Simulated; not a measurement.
# Electric field gradients in Rb2MoS4

The cell is a refined structure from the COD, its atoms then relaxed with PBE in this cell.

Space group Pnma (No. 62); a = 9.6596, b = 7.0354, c = 12.4360 Å.

| site | Wyckoff | site symmetry | x | y | z |
| --- | --- | --- | --- | --- | --- |
| Rb1 | 4c | .m. | 0.4621 | 0.7500 | 0.6661 |
| Rb5 | 4c | .m. | 0.1567 | 0.7500 | 0.3939 |
| Mo | 4c | .m. | 0.7467 | 0.7500 | 0.4249 |
| S13 | 4c | .m. | 0.5220 | 0.7500 | 0.3937 |
| S17 | 4c | .m. | 0.7906 | 0.7500 | 0.5981 |
| S21 | 8d | 1 | 0.8411 | 0.4981 | 0.3522 |

One atom of each set is listed.

The numbers come from a DFT calculation (r2SCAN, plane waves and PAW, scalar-relativistic, 500 eV cutoff, Γ-centred 3×4×3 k-points, Fermi–Dirac smearing 0.02 eV).

C_Q = eQV_zz/h, which is 24.18 MHz for Q = 1 b and V_zz = 10²¹ V/m²; η = (V_xx − V_yy)/V_zz. ν_Q = 3|C_Q|/[2I(2I − 1)].

⁸⁷Rb: I = 3/2, Q = 133.5 mb; Mo-97: I = 5/2, Q = 255.0 mb; ³³S: I = 3/2, Q = -69.40 mb. Quadrupole moments are those of Pyykkö's year-2017 table.

```
site  atoms                                                         first shell  C_Q (MHz)     η  ν_Q (MHz)
 Rb1      4                                                  9 S at 3.28–3.60 Å      -8.18  0.24       4.09
 Rb5      4  11 S at 3.53–4.35 Å; also 4 Mo at 3.98–4.28 Å, 3 Rb at 4.49–4.66 Å      -2.46  0.92       1.23
  Mo      4                                                  4 S at 2.19–2.20 Å       7.46  0.45       1.12
 S13      4                                                      1 Mo at 2.20 Å      -2.92  0.00       1.46
 S17      4                                 1 Mo at 2.20 Å; also 1 Rb at 3.28 Å      -2.85  0.24       1.42
 S21      8                                                      1 Mo at 2.19 Å      -1.79  0.51      0.893
```

At S13, S17 and S21 V_zz points along its bond to Mo (within 11°) in each case. At Rb1 V_zz points along its shortest bond, to S (within 5°).

Without spin–orbit coupling (the program notes it for Mo and Rb) the gradients can shift by some per cent, and by up to a factor of two, as the program warns.

Hardware: 1 thread of Arm Neoverse V1 (aarch64; 8 cores open to the job, memory cap 3.0 GiB, no GPU), a shared host with a load of 1.1 a core. Wall time 5.7 min, CPU time 5.7 min, peak memory 2.4 GiB.
